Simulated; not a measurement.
**Pressure against volume in CaIr2S4**

The structure comes from a proposed guess, relaxed at this level; another structure or a mixture of phases may lie lower.

Level of theory: DFT PBE, scalar-relativistic, plane waves, PAW. Settings of the last relaxation (14-atom cell): 420 eV, 6×6×6 k points, Gaussian smearing of 0.02 eV, no spin polarisation.

```cif
data_structure
_symmetry_space_group_name_H-M 'P 1'
_symmetry_Int_Tables_number 1
_cell_length_a 7.4226
_cell_length_b 7.4226
_cell_length_c 7.4226
_cell_angle_alpha 60.000
_cell_angle_beta 60.000
_cell_angle_gamma 60.000
_cell_volume 289.17
loop_
_atom_site_label
_atom_site_type_symbol
_atom_site_fract_x
_atom_site_fract_y
_atom_site_fract_z
_atom_site_occupancy
Ca1 Ca 0.75000 0.75000 0.75000 1
Ca2 Ca 0.50000 0.50000 0.50000 1
Ir1 Ir 0.62500 0.12500 0.12500 1
Ir2 Ir 0.12500 0.12500 0.62500 1
Ir3 Ir 0.12500 0.12500 0.12500 1
Ir4 Ir 0.12500 0.62500 0.12500 1
S1 S 0.89748 0.89748 0.89748 1
S2 S 0.35252 0.94245 0.35252 1
S3 S 0.89748 0.89748 0.30755 1
S4 S 0.35252 0.35252 0.35252 1
S5 S 0.94245 0.35252 0.35252 1
S6 S 0.35252 0.35252 0.94245 1
S7 S 0.89748 0.30755 0.89748 1
S8 S 0.30755 0.89748 0.89748 1
```

The cell was set to several volumes, with shape and atoms relaxed at each where symmetry leaves them free. Pressure is positive in compression, and energies count from the lowest row.

| row | V (Å³/atom) | P (GPa) | ΔE (meV/atom) | gap on mesh (eV) |
| --- | --- | --- | --- | --- |
| 1 | 18.177 | 17.30 | 119.1 | 1.39 |
| 2 | 18.796 | 11.85 | 63.1 | 1.37 |
| 3 | 19.416 | ? | ? | ? |
| 4 | 20.035 | 3.32 | 6.2 | 1.34 |
| 5 | 20.655 | -0.01 | 0.0 | 1.32 |
| 6 | 21.275 | -2.82 | 5.6 | 1.30 |
| 7 | 21.894 | -5.20 | 21.3 | 1.28 |
| 8 | 22.721 | -7.82 | 55.1 | 1.25 |

Problem. Find B = −V·ΔP/ΔV from rows 4 and 6 and from rows 1 and 2, and from the two its slope B′ and its value B0 at zero pressure.

Solution. Rows 4 and 6 give −(20.035 + 21.275)/2 × (-2.82 − (3.32))/(21.275 − 20.035) = 102.3 GPa at a mean pressure of 0.25 GPa. Rows 1 and 2 give −(18.177 + 18.796)/2 × (11.85 − (17.30))/(18.796 − 18.177) = 162.8 GPa at a mean pressure of 14.57 GPa. So B′ = (162.8 − 102.3)/(14.57 − (0.25)) = 4.22 and B0 = 102.3 − 4.22 × (0.25) = 101.2 GPa. A third-order Birch–Murnaghan fit to all the energies gives B0 = 101.7 GPa and B′ = 4.5.

Problem. Estimate the pressure and energy of row 3.

Solution. From row 5, V0 = 20.655 × (1 + (-0.01)/101.2) = 20.653 Å³/atom. Murnaghan's form P = (B0/B′)·[(V0/V)^B′ − 1] gives (101.2/4.22) × [(20.653/19.416)^4.22 − 1] = 7.14 GPa; the computed pressure is 7.23 GPa, so the estimate is off by -0.09 GPa. The work of compression from row 4, with the mean of the two pressures, gives ΔE = 6.2 + (7.14 + 3.32)/2 × (20.035 − 19.416)/160.2 × 1000 = 26.4 meV/atom (1 eV/Å³ = 160.2 GPa); the computed value is 26.4 meV/atom.

Problem. Fit the gap against pressure through the other rows and estimate it at the computed pressure of row 3.

Solution. Over the 7 rows the mean pressure is 2.3743 GPa and the mean gap is 1.321 eV. The sums of products of deviations are S_xx = 507.4 and S_xy = 2.658, so the slope is 2.658/507.4 = 0.005238 (r = 0.97, rms misfit 0.01 eV). At 7.23 GPa the line gives 1.321 + (0.005238) × (7.23 − 2.3743) = 1.35 eV. The computed value is 1.36 eV, so the line is off by -0.01 eV, less than the largest miss among the fitted rows (0.02 eV).

Spin–orbit coupling, which can matter for Ir, is left out. Kohn–Sham gaps at this level usually fall short of measured ones. All volumes keep the k mesh of the relaxed cell. A later test with randomly moved atoms came back to the same energy, though modes that don't fit the test's cell weren't probed.

Wall times with 14 atoms in the input, where recorded: PBE cell relaxation (2 runs), 29 to 54 s each; PBE relaxation (7 runs), 41 to 54 s each. They ran on one thread of Intel Xeon 6975P-C (Granite Rapids). Launch command: `dft run input.yaml --threads 1 --pin off --max-ram 2560MiB --backend cpu --events-out ev --progress --plain --runs-dir out`. The times give a sense of scale, and aren't a controlled comparison. The hosts were shared, and the program was a development build.
